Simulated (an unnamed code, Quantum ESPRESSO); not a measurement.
# Charging 1T-GeCl2, 1 layer, part 4 of 5

Aim: potential against charge for 1T-GeCl2, 1 layer facing a metal electrode, and the capacitance that follows.

Quantum ESPRESSO 7.5; plane-wave DFT, PBE, GBRV ultrasoft pseudopotentials; geometry by the unnamed code with PAW datasets.

So far. Step 8 (Ground state: charge 0.048 e): The electrode's potential over the Fermi level goes from 8.252 to 9.631 eV, the far face's from 6.892 to 6.903 eV. Step 8 (Ground state: charge 0.048 e): Gauss's law asks for a slope of 180.95 q/A = 0.647 eV/Å in the gap; the run gives 0.645.

## 10. Self-consistent run: between two electrodes with a field of 0.002 Ry/bohr

bc2 puts electrodes at both ends of the cell; esm_efield times the cell length sets the bias between them, and the slab stays neutral.

File bc2.in:

```
&control
  prefix = 'bc2'
  outdir = './out'
  pseudo_dir = './pseudo'
  calculation = 'scf'
  tprnfor = .true.
/
&system
  ibrav = 0
  nat = 3
  ntyp = 2
  ecutwfc = 40
  ecutrho = 200
  occupations = 'smearing'
  smearing = 'fd'
  degauss = 0.004
  assume_isolated = 'esm'
  esm_bc = 'bc2'
  esm_efield = 0.002
/
&electrons
  conv_thr = 1e-07
  mixing_beta = 0.4
  electron_maxstep = 120
  mixing_mode = 'local-TF'
/
ATOMIC_SPECIES
  Cl  35.4500  cl_pbe_v1.4.uspp.F.UPF
  Ge  72.6300  ge_pbe_v1.4.uspp.F.UPF
CELL_PARAMETERS angstrom
  3.93863104094506 -0.00000000000000 0.00000000000000
  -1.96931552047253 3.41095453759237 -0.00000000000000
  0.00000000000000 -0.00000000000000 18.58830051540000
ATOMIC_POSITIONS crystal
  Cl  0.666666666667 0.333333333333 -0.079114787391
  Ge  0.000000000000 0.000000000000 0.000000221571
  Cl  0.333333333333 0.666666666667 0.079114787391
K_POINTS automatic
  36 36 1 0 0 0
```

Launch:

```sh
OMP_NUM_THREADS=1 mpirun -n 4 pw.x -nk 4 -in bc2.in > bc2.out
```

The program printed:

```text
[banner, memory and clock lines left out]
Program PWSCF v.7.5 starts
[citation notice left out]

[...]
Message from routine setup:
[...]
bravais-lattice index     =            0
     lattice parameter (alat)  =       7.4429  a.u.
     unit-cell volume          =    1685.2235 (a.u.)^3
     number of atoms/cell      =            3
     number of atomic types    =            2
     number of electrons       =        28.00
     number of Kohn-Sham states=           18
     kinetic-energy cutoff     =      40.0000  Ry
     charge density cutoff     =     200.0000  Ry
     scf convergence threshold =      1.0E-07
     mixing beta               =       0.4000
     number of iterations used =            8  local-TF  mixing
     Exchange-correlation=  SLA  PW   PBX  PBC
                           (   1   4   3   4   0   0   0)

     Effective Screening Medium Method
     Boundary Conditions: Metal-Slab-Metal
     total charge in unit cell        =   0.0000
     field strength                   =   0.0020 Ry/a.u.
     grid points for fit at edges     =        4

[...]
PseudoPot. # 1 for Cl read from file:
     ./pseudo/cl_pbe_v1.4.uspp.F.UPF
     Pseudo is Ultrasoft + core correction, Zval =  7.0
     Generated by new atomic code, or converted to UPF format
     Using radial grid of  909 points,  6 beta functions with:
                l(1) =   0
                l(2) =   0
                l(3) =   1
                l(4) =   1
                l(5) =   2
                l(6) =   2
     Q(r) pseudized with  8 coefficients,  rinner =    1.300   1.300   1.300
                                                       1.300   1.300

     PseudoPot. # 2 for Ge read from file:
     ./pseudo/ge_pbe_v1.4.uspp.F.UPF
     Pseudo is Ultrasoft + core correction, Zval = 14.0
     Generated by new atomic code, or converted to UPF format
     Using radial grid of  873 points,  6 beta functions with:
                l(1) =   0
                l(2) =   0
                l(3) =   1
                l(4) =   1
                l(5) =   2
                l(6) =   2
     Q(r) pseudized with  8 coefficients,  rinner =    1.400   1.400   1.400
                                                       1.400   1.400

     atomic species   valence    mass     pseudopotential
     Cl                7.00    35.45000     Cl( 1.00)
     Ge               14.00    72.63000     Ge( 1.00)

      6 Sym. Ops. (no inversion) found

[...]
number of k points=   127  Fermi-Dirac smearing, width (Ry)=  0.0040

     Number of k-points >= 100: set verbosity='high' to print them.

     Dense  grid:    80499 G-vectors     FFT dimensions: (  36,  36, 160)

     Smooth grid:    57387 G-vectors     FFT dimensions: (  30,  30, 144)

     Initial potential from superposition of free atoms

     starting charge      27.9991, renormalised to      28.0000

     negative rho (up, down):  2.899E-02 0.000E+00
     Starting wfcs are   17 randomized atomic wfcs +    1 random wfcs

     Self-consistent Calculation

     iteration #  1     ecut=    40.00 Ry     beta= 0.40
     Davidson diagonalization with overlap
     c_bands:  1 eigenvalues not converged
     ethr =  1.00E-02,  avg # of iterations = 16.1

     Threshold (ethr) on eigenvalues was too large:
     Diagonalizing with lowered threshold

     Davidson diagonalization with overlap
     ethr =  5.51E-04,  avg # of iterations =  3.8

     negative rho (up, down):  3.069E-02 0.000E+00

     total energy              =    -280.38919698 Ry
     estimated scf accuracy    <       0.14519050 Ry

     iteration #  2     ecut=    40.00 Ry     beta= 0.40
[...]
negative rho (up, down):  3.474E-02 0.000E+00

[...]
total energy              =    -280.35732222 Ry
     estimated scf accuracy    <       0.07535879 Ry

     iteration #  3     ecut=    40.00 Ry     beta= 0.40
[...]
c_bands:  1 eigenvalues not converged
     c_bands:  1 eigenvalues not converged
     c_bands:  1 eigenvalues not converged
     c_bands:  1 eigenvalues not converged
     c_bands:  1 eigenvalues not converged
     c_bands:  1 eigenvalues not converged
     c_bands:  1 eigenvalues not converged
[...]
negative rho (up, down):  3.317E-02 0.000E+00

[...]
total energy              =    -280.39769499 Ry
     estimated scf accuracy    <       0.01146844 Ry

     iteration #  4     ecut=    40.00 Ry     beta= 0.40
[...]
c_bands:  1 eigenvalues not converged
     c_bands:  1 eigenvalues not converged
     c_bands:  1 eigenvalues not converged
     c_bands:  1 eigenvalues not converged
     c_bands:  1 eigenvalues not converged
     c_bands:  1 eigenvalues not converged
     c_bands:  1 eigenvalues not converged
     c_bands:  1 eigenvalues not converged
     c_bands:  1 eigenvalues not converged
     c_bands:  1 eigenvalues not converged
     c_bands:  1 eigenvalues not converged
     c_bands:  1 eigenvalues not converged
     c_bands:  1 eigenvalues not converged
     c_bands:  1 eigenvalues not converged
     c_bands:  1 eigenvalues not converged
     c_bands:  1 eigenvalues not converged
     c_bands:  1 eigenvalues not converged
     c_bands:  1 eigenvalues not converged
     c_bands:  1 eigenvalues not converged
     c_bands:  1 eigenvalues not converged
     c_bands:  1 eigenvalues not converged
     c_bands:  1 eigenvalues not converged
     c_bands:  1 eigenvalues not converged
[...]
negative rho (up, down):  3.281E-02 0.000E+00

[...]
total energy              =    -280.40280625 Ry
     estimated scf accuracy    <       0.00489617 Ry

     iteration #  5     ecut=    40.00 Ry     beta= 0.40
[...]
c_bands:  1 eigenvalues not converged
     c_bands:  1 eigenvalues not converged
     c_bands:  1 eigenvalues not converged
     c_bands:  1 eigenvalues not converged
     c_bands:  1 eigenvalues not converged
     c_bands:  1 eigenvalues not converged
     c_bands:  1 eigenvalues not converged
     c_bands:  1 eigenvalues not converged
     c_bands:  1 eigenvalues not converged
     c_bands:  1 eigenvalues not converged
     c_bands:  1 eigenvalues not converged
     c_bands:  1 eigenvalues not converged
     c_bands:  1 eigenvalues not converged
     c_bands:  1 eigenvalues not converged
     c_bands:  1 eigenvalues not converged
     c_bands:  1 eigenvalues not converged
     c_bands:  1 eigenvalues not converged
     c_bands:  1 eigenvalues not converged
     c_bands:  1 eigenvalues not converged
[...]
negative rho (up, down):  2.993E-02 0.000E+00

[...]
total energy              =    -280.39971912 Ry
     estimated scf accuracy    <       0.00646875 Ry

     iteration #  6     ecut=    40.00 Ry     beta= 0.40
[...]
c_bands:  1 eigenvalues not converged
     c_bands:  1 eigenvalues not converged
     c_bands:  1 eigenvalues not converged
     c_bands:  1 eigenvalues not converged
     c_bands:  1 eigenvalues not converged
     c_bands:  1 eigenvalues not converged
     c_bands:  1 eigenvalues not converged
     c_bands:  1 eigenvalues not converged
[...]
negative rho (up, down):  2.988E-02 0.000E+00

[...]
total energy              =    -280.40245996 Ry
     estimated scf accuracy    <       0.00168083 Ry

[...]
iteration # 24     ecut=    40.00 Ry     beta= 0.40
[...]
negative rho (up, down):  2.847E-02 0.000E+00

[...]
total energy              =    -280.40254844 Ry
     estimated scf accuracy    <       0.00000224 Ry

     iteration # 25     ecut=    40.00 Ry     beta= 0.40
[...]
negative rho (up, down):  2.849E-02 0.000E+00

[...]
total energy              =    -280.40254257 Ry
     estimated scf accuracy    <       0.00000301 Ry

     iteration # 26     ecut=    40.00 Ry     beta= 0.40
[...]
negative rho (up, down):  2.844E-02 0.000E+00

[...]
total energy              =    -280.40254788 Ry
     estimated scf accuracy    <       0.00000012 Ry

     iteration # 27     ecut=    40.00 Ry     beta= 0.40
[...]
negative rho (up, down):  2.842E-02 0.000E+00

[...]
End of self-consistent calculation

     Number of k-points >= 100: set verbosity='high' to print the bands.

     the Fermi energy is    -5.0826 ev

!    total energy              =    -280.40255253 Ry
     estimated scf accuracy    <       0.00000005 Ry
     smearing contrib. (-TS)   =      -0.00000000 Ry
     internal energy E=F+TS    =    -280.40255253 Ry

     The total energy is F=E-TS. E is the sum of the following terms:
     one-electron contribution =   -3246.41128359 Ry
     hartree contribution      =    1630.48431929 Ry
     xc contribution           =     -76.98935932 Ry
     ewald contribution        =    1412.51377108 Ry

     convergence has been achieved in  27 iterations

     negative rho (up, down):  2.842E-02 0.000E+00

     Forces acting on atoms (cartesian axes, Ry/au):

     atom    1 type  1   force =     0.00000000    0.00000000    0.00073613
     atom    2 type  2   force =     0.00000000    0.00000000   -0.00121153
     atom    3 type  1   force =     0.00000000    0.00000000    0.00052827

     Total force =     0.001513     Total SCF correction =     0.000654
     SCF correction compared to forces is large: reduce conv_thr to get better values

[...]
```

Numbers from this step:

| Quantity | Value |
| --- | --- |
| Fermi energy | -5.083 eV |
| slope of the potential below | -0.06640 eV/Å |
| vacuum line at the lower end of the cell, over the Fermi level | 6.039 eV |
| slope of the potential above | -0.06638 eV/Å |
| vacuum line at the upper end of the cell, over the Fermi level | 5.083 eV |

Electrostatic potential energy of an electron; zero at the Fermi level, which the smearing puts inside the gap. Table of potential energy, planar mean by z:

z (Å), potential energy, planar mean (eV) and a bar from the least value:
```
       -9       6.02 ##############################
       -8       5.95 ##############################
       -7       5.89 ##############################
       -6       5.82 ##############################
       -5       5.75 #############################
       -4       5.68 #############################
       -3       5.42 #############################
       -2      -0.24 ##############
       -1      -3.98 #####
        0      -5.95 
        1      -4.00 #####
        2      -0.28 ##############
        3       5.30 ############################
        4       5.43 #############################
        5       5.37 ############################
        6       5.30 ############################
        7       5.23 ############################
        8       5.17 ############################
        9       5.10 ############################
```

The set field of 0.051 V/Å over 18.6 Å is a bias of 0.96 V; the two ends of the cell differ by 0.96 eV. The slope in the vacuum is 0.066 eV/Å in size, more than the set field, because the slab carries little of the drop.

(Part 4 of 5 ends here.)

[Logs are printed without paths, hosts, clocks, repeated set-up lines and the standing remarks that a program may print on its own settings, such as how far it seeks lower states.]

[Hosts, paths, dates, database ids (printed as entryN), source tags and the programs' standing remarks are cut or masked in the printed files.]

[Maps of the electrostatic potential energy from the unnamed code leave out the sawtooth potential of an applied field or a dipole correction, so their vacuum need not be flat; planar profiles and work functions include it.]
